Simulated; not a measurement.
La4Lu2O9 (B-type sites, Cm) by several functionals

All numbers come from an electronic-structure code. The cell comes from a prototype generator: it can be a known phase or a hypothetical one. No magnetic order is allowed.

Structure: La4Lu2O9 on the sites of the B-type structure (relaxed group Cm), at its r2SCAN minimum. Space group Cm (No. 8), monoclinic; conventional cell a = 14.608 Å, b = 3.614 Å, c = 8.985 Å, β = 100.6°, 15.54 Å³ an atom. Around La lie 7 O at 2.36–2.68 Å; around La lie 7 O at 2.33–2.75 Å; around La lie 6 O at 2.35–2.55 Å; around La lie 7 O at 2.36–2.75 Å; around Lu lie 6 O at 2.16–2.43 Å; around Lu lie 6 O at 2.20–2.50 Å; around O lie 1 Lu at 2.20 Å and 4 La at 2.57–2.60 Å; around O lie 3 Lu at 2.20–2.29 Å and 1 La at 2.46 Å (further sites aren't listed).

Gaps on the r2SCAN cell, each the least over its mesh and the special points:
```csv
level,k mesh,gap (eV),kind,edges,least direct gap (eV)
PBE,8×8×4,3.23,indirect,Γ–C (0.94) → Y₂,3.41
PBE+SOC,8×8×4,3.19,indirect,Γ–C (0.94) → Y₂,3.37
r2SCAN,8×8×4,3.64,indirect,Γ–C (0.94) → Y₂,3.82
HSE06,4×4×2,4.71,indirect,Γ–C (0.94) → Y₂,4.94
PBE0,4×4×2,5.46,indirect,Γ–C (0.94) → Y₂,5.69
```
PBE: smearing of 0.02 eV; the others have fixed occupations.
Wave cutoffs: 420 eV, 500 eV (r2SCAN).
Points off the special ones are mesh points or PBE's searched band edges, reused at the other levels.

HSE06 gives an indirect gap of 4.71 eV, from Γ–C (0.94 of the way from Γ) to Y₂; the least direct gap is 4.94 eV at Y₂. Spin-orbit coupling changes the PBE gap by -0.032 eV, to 3.19 eV.

r2SCAN covers 28 % of the step from PBE to HSE06. For gaps to 0.1 eV, spin-orbit coupling (up to 0.04 eV here) can be left out. All these functionals give a gap of the same kind, indirect.

Only the levels marked +SOC include spin-orbit coupling.

The meshes of the hybrids are coarse, so their gaps aren't converged to the digits shown.

Timing: 7 timed runs behind this (inputs of 15 atoms) took 9.4 s to 2.8 min of wall time each (median 37 s), on one NVIDIA H100 GPU, with 2 threads of AMD EPYC 7R13 (Zen 3). For example: PBE band structure, 9.4 s; r2SCAN single point, 12 s; r2SCAN relaxation, 37 s; PBE relaxation, 68 s; PBE0 single point, 2.6 min; HSE06 single point, 2.8 min. The times give a sense of scale, and aren't a controlled comparison. The hosts were shared, and the program was a development build.
